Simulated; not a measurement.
**Polymorphs of NaSr2Sn3**

Computed with DFT PBE, scalar-relativistic, plane waves, PAW. All cells share a 420 eV cutoff and Γ-centred k meshes spaced at most about 0.3 Å⁻¹ (about 0.25 or finer for metals, 2π included). No spin polarisation.

Formation energies are uncorrected and refer to the elements' standard structures at the same level. The references include grey tin.

Temperature and zero-point effects are left out. Only the structures computed here compete, so a lower one can exist. For metals, differences of a few meV/atom aren't resolved.

Invented guesses were relaxed alike, and ends that match in structure were merged. ΔE counts from the first row. Coordination counts all near atoms (those within 1.25 times the shortest distance at each site; a plus sign parts nearer from farther groups). The ends were matched against large subsets of the Crystallography Open Database and the Materials Project, so a missing match doesn't prove that a structure is unreported.

| # | reached from | type and space group | atoms | Å³/atom | coordination | ΔE (meV/atom) | gap on mesh (eV) | in databases |
| --- | --- | --- | --- | --- | --- | --- | --- | --- |
| 1 | Zr2MnFe3 type (R-3m) | R-3m (No. 166) | 6 | 30.6 | Na 6+6, Sr 16, Sn 6+6 | 0 | 0.00 | no match |
| 2 | Ba2H3Br type (P-3m1) | P-3m1 (No. 164) | 6 | 31.6 | Na 8+6, Sr 8+6, Sn 8+6 | 27 | 0.00 | no match |
| 3 | Ce2CoSi3 type (P-6m2) | P-6m2 (No. 187) | 6 | 32.0 | Na 3+8, Sr 14, Sn 3+8 | 33 | 0.00 | no match |
| 4 | LaB2Ir3 type (P6/mmm) | P6/mmm (No. 191) | 6 | 37.1 | Na 6+12, Sr 6+6, Sn 8 | 213 | 0.00 | no match |

The lowest: Space group R-3m (No. 166), trigonal, a = 6.467 Å, c = 15.194 Å. Na has 6 Sn at 3.15 Å and 6 Sr at 3.78 Å; Sr has 9 Sn at 3.65–3.76 Å, 3 Na at 3.78 Å and 4 Sr at 3.85–3.93 Å; around Sn lie 2 Na at 3.15 Å, 4 Sn at 3.23 Å and 6 Sr at 3.65–3.76 Å. Its energy over the elements is −0.44 eV/atom. Whether it is stable depends on the other phases of the system, which aren't compared here. An observed structure of this formula, if there is one, may be missing.

```
Na Sr Sn
1.0
     3.23341    1.86681    5.06466
    -3.23341    1.86681    5.06466
     0.00000   -3.73362    5.06466
Na Sr Sn
1 2 3
Direct
  0.50000 0.50000 0.50000
  0.12659 0.12659 0.12659
  0.87341 0.87341 0.87341
  0.50000 0.50000 0.00000
  0.50000 0.00000 0.50000
  0.00000 0.50000 0.50000
```

The second: Space group P-3m1 (No. 164), trigonal, a = 5.616 Å, c = 6.935 Å. Around Na lie 8 Sn at 3.43–3.47 Å and 6 Sr at 3.94 Å; Sr is surrounded by 8 Sn at 3.37–3.56 Å, 3 Na at 3.94 Å and 3 Sr at 4.07 Å; Sn on a site of symmetry 3m is surrounded by 5 Sr at 3.37–3.56 Å, 3 Na at 3.43 Å and 6 Sn at 3.95–4.00 Å; Sn on a site of symmetry -3m is surrounded by 6 Sr at 3.47 Å, 2 Na at 3.47 Å and 6 Sn at 4.00 Å. Counting all near atoms, the first has Na 6+6, Sr 16, Sn 6+6 and the second has Na 8+6, Sr 8+6, Sn 8+6. Cells relaxed within their symmetry can be saddle points.

```xyz
6
Lattice="5.6158 0.0000 0.0000 -2.8079 4.8635 0.0000 0.0000 0.0000 6.9352" Properties=species:S:1:pos:R:3 pbc="T T T"
Na    0.0000    0.0000    3.4676
Sr    0.0000    3.2423    5.7089
Sr    2.8079    1.6212    1.2263
Sn    0.0000    3.2423    2.3359
Sn    2.8079    1.6212    4.5993
Sn    0.0000    0.0000    0.0000
```

Some candidate types were left out of the draw beforehand, so a known form may be missing.
